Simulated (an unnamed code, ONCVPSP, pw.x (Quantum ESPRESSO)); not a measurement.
## From atom to crystal: ONCV potential for chlorine (Cl)

- Element: chlorine (Cl)
- Generator: ONCVPSP 4.0.1
- Type: optimised norm-conserving Vanderbilt (ONCV)
- Functional: PBEsol
- Relativity: scalar-relativistic
- Frozen core: [Ne]
- Valence charge: 7
- Reference configuration: 3s1 3p6
- Partial waves: 3s: rc 1.15 bohr, ncon 4, nbas 8, qcut 5.2 1/bohr, local; 3p: rc 1.15 bohr, ncon 3, nbas 7, qcut 6.7 1/bohr, 1 projector
- Local potential: the s channel
- Core correction: none

Atomic tests: cutoffs needed: 18 Ha and 54 Ha (the cutoffs (Ha) at which the residual kinetic energy of the hardest occupied pseudo-wave falls to 1 and 0.1 mHa per electron); ghost test: no bound ghost flagged; no localised positive-energy state flagged; largest excitation error: +13 meV (all-electron minus pseudo) for 3s2 3p3, out of 4 test configurations.

Crystal test: fcc Cl in pw.x 7.5, no spin, 13³ k-points, Fermi–Dirac smearing 0.01 Ry, cutoffs 125/500 Ry. The reference is all-electron LAPW (unnamed code) with the same functional, mesh and smearing; V0 and B0 come from Birch–Murnaghan fits to the pressures at five volumes. Errors are pseudo minus all-electron; Δ is the rms difference of the E(V) curves that follow from these fits, minima aligned, over ±6 % about the mean V0. Mesh and smearing are coarse, so the numbers serve the comparison and aren't converged zero-temperature values; the lattice is a test structure that the element need not adopt.

All-electron: a0 = 4.256 Å (V0 = 19.28 Å³/atom), B0 = 41.8 GPa.

Problem. How far does the potential miss the all-electron equation of state?

Solution. mean pressure error (GPa): +2.09; a0 (Å): 4.321; a0 error (%): +1.52; B0 error (%): -3.4; Δ (meV/atom): 8.1. This is a poor potential for the solid.

```
V (Å³/atom)  P all-electron (GPa)  P pseudo (GPa)
     18.335                  2.39            5.00
     18.817                  1.08            3.39
     19.300                 -0.05            2.01
     19.782                 -1.01            0.83
     20.265                 -1.83           -0.18
```

Problem. At the middle volume, how do free energy and pressure move when the wave cutoff is lowered (ecutrho kept at four times it)?

Solution.

```
cutoff (Ry)  shift of F (meV/atom)  shift of P (GPa)
         56                  +22.2             -0.49
         75                  +10.4             +0.03
        100                   +5.3             -0.16
```

Input at the middle volume:

```
&control
  calculation='scf', prefix='x', pseudo_dir='./', outdir='./tmp', tstress=.true., disk_io='none'
/
&system
  ibrav=0, nat=1, ntyp=1, ecutwfc=125, ecutrho=500, nbnd=11,
  occupations='smearing', smearing='fd', degauss=0.01
/
&electrons
  conv_thr=1e-09, mixing_beta=0.4, electron_maxstep=70
/
ATOMIC_SPECIES
Cl 1.0 Cl.UPF
CELL_PARAMETERS angstrom
  0.00000000 2.12900054 2.12900054
  2.12900054 0.00000000 2.12900054
  2.12900054 2.12900054 0.00000000
ATOMIC_POSITIONS crystal
Cl 0.0000 0.0000 0.0000
K_POINTS automatic
13 13 13 0 0 0
```

```bash
pw.x < Cl.scf.in > Cl.scf.out
```

Lines of the output:

```
Message from routine setup:
     using ibrav=0 with symmetry is DISCOURAGED, use correct ibrav instead
     lattice parameter (alat)  =       5.6897  a.u.
     unit-cell volume          =     130.2429 (a.u.)^3
     number of electrons       =         7.00
     number of Kohn-Sham states=           11
     kinetic-energy cutoff     =     125.0000  Ry
     charge density cutoff     =     500.0000  Ry
     scf convergence threshold =      1.0E-09
     Exchange-correlation= PBESOL
     number of k points=    84  Fermi-Dirac smearing, width (Ry)=  0.0100
     iteration #  1     ecut=   125.00 Ry     beta= 0.40
     total energy              =     -29.88252314 Ry
     estimated scf accuracy    <       0.00520465 Ry
     iteration #  2     ecut=   125.00 Ry     beta= 0.40
     total energy              =     -29.88245837 Ry
     estimated scf accuracy    <       0.00071936 Ry
     iteration #  3     ecut=   125.00 Ry     beta= 0.40
     total energy              =     -29.88258910 Ry
     estimated scf accuracy    <       0.00000338 Ry
     iteration #  4     ecut=   125.00 Ry     beta= 0.40
     total energy              =     -29.88258976 Ry
     estimated scf accuracy    <       0.00000030 Ry
     iteration #  5     ecut=   125.00 Ry     beta= 0.40
     the Fermi energy is     4.4040 ev
!    total energy              =     -29.88258982 Ry
     estimated scf accuracy    <          8.0E-10 Ry
     smearing contrib. (-TS)   =      -0.00683683 Ry
     The total energy is F=E-TS. E is the sum of the following terms:
     one-electron contribution =       0.58177221 Ry
     hartree contribution      =       3.09213112 Ry
     xc contribution           =      -5.62950800 Ry
     ewald contribution        =     -27.92014832 Ry
     convergence has been achieved in   5 iterations
          total   stress  (Ry/bohr**3)                   (kbar)     P=       20.13
     Message from routine punch:
     Nothing written, as per user request (disk_io='none')
```

The run at the middle volume (84 k-points, 5 iterations) took about 23 s on one core of a shared host (AMD EPYC 9R14, 192 threads, 1480 GiB, load 65).
